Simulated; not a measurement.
GaSb3 under compression: one row to predict

The cell was found from a structure generator's guess, not taken from experiment.

These are results of DFT PBE, scalar-relativistic, plane waves, PAW, not measurements. Plane waves to 420 eV, an 8×8×8 mesh through Γ for the 4-atom cell and 0.10 eV Gaussian smearing; no spin polarisation.

```cif
data_structure
_symmetry_space_group_name_H-M 'Im-3m'
_symmetry_Int_Tables_number 229
_cell_length_a 6.0391
_cell_length_b 6.0391
_cell_length_c 6.0391
_cell_angle_alpha 90.000
_cell_angle_beta 90.000
_cell_angle_gamma 90.000
_cell_volume 220.26
loop_
_atom_site_label
_atom_site_type_symbol
_atom_site_symmetry_multiplicity
_atom_site_Wyckoff_symbol
_atom_site_fract_x
_atom_site_fract_y
_atom_site_fract_z
_atom_site_occupancy
Ga1 Ga 2 a 0.00000 0.00000 0.00000 1
Sb1 Sb 6 b 0.50000 0.00000 0.00000 1
```

The cell was set to several volumes, with shape and atoms relaxed at each where symmetry leaves them free. Pressure is positive in compression, and energies count from the lowest row. No row has a gap on its mesh.

```tsv
row	V (Å³/atom)	P (GPa)	ΔE (meV/atom)
1	24.228	9.19	83.0
2	25.054	6.24	43.5
3	25.880	?	?
4	26.706	1.71	4.1
5	27.532	0.00	0.0
6	28.358	-1.44	3.9
7	29.184	-2.65	14.6
8	30.285	-3.99	37.6
```

Question: Find B = −V·ΔP/ΔV from rows 4 and 6 and from rows 1 and 2, and from the two its slope B′ and its value B0 at zero pressure.

Answer: Rows 4 and 6 give −(26.706 + 28.358)/2 × (-1.44 − (1.71))/(28.358 − 26.706) = 52.5 GPa at a mean pressure of 0.14 GPa. Rows 1 and 2 give −(24.228 + 25.054)/2 × (6.24 − (9.19))/(25.054 − 24.228) = 88.0 GPa at a mean pressure of 7.71 GPa. So B′ = (88.0 − 52.5)/(7.71 − (0.14)) = 4.69 and B0 = 52.5 − 4.69 × (0.14) = 51.8 GPa. A third-order Birch–Murnaghan fit to all the energies gives B0 = 52.5 GPa and B′ = 5.0.

Question: Estimate the pressure and energy of row 3.

Answer: From row 5, V0 = 27.532 × (1 + (0.00)/51.8) = 27.532 Å³/atom. Murnaghan's form P = (B0/B′)·[(V0/V)^B′ − 1] gives (51.8/4.69) × [(27.532/25.880)^4.69 − 1] = 3.72 GPa; the computed pressure is 3.78 GPa, so the estimate is off by -0.06 GPa. The work of compression from row 4, with the mean of the two pressures, gives ΔE = 4.1 + (3.72 + 1.71)/2 × (26.706 − 25.880)/160.2 × 1000 = 18.1 meV/atom (1 eV/Å³ = 160.2 GPa); the computed value is 18.0 meV/atom.

Spin–orbit coupling, which can matter for Sb, is left out. All volumes keep the k mesh of the relaxed cell. A structure relaxed within its symmetry needn't be a true minimum.

The pressure climbs ever more steeply as the cell shrinks, with the bulk modulus rising from 52.5 GPa near equilibrium to 88.0 GPa at the compressed end. Overlap repulsion and electronic kinetic energy grow faster than the bonding attraction as the atoms approach. Ga and Sb together occupy a simple cubic lattice, and symmetry fixes every site, so compression shortens all contacts in proportion and cannot be taken up by bond bending or by a split into short and long bonds. This probably explains why a smooth two-parameter equation of state recovers the omitted row so well, though that row tests interpolation, not extrapolation to higher pressure.

The missing gap fits an electron-poor relative of simple cubic antimony: replacing some Sb by Ga leaves the p band less than half filled, which suggests delocalised, metallic p bonding instead of the saturated tetrahedral bonds of semiconducting GaSb. Because the energies compare only volumes of one phase, they don't show whether pressure would favour this compound over a mixture of GaSb and Sb.

Wall time of the runs with 4 atoms in the input, where recorded: PBE single point (7 runs), 6.2 to 9.7 s each; PBE cell relaxation (2 runs), 26 to 74 s each. They ran on one thread of Arm Neoverse V2. Launch command: `dft run input.yaml --threads 1 --pin off --max-ram 2560MiB --backend cpu --events-out ev --progress --plain --runs-dir out`. This isn't a like-for-like benchmark. The hosts were shared with other jobs. The program was a development build.
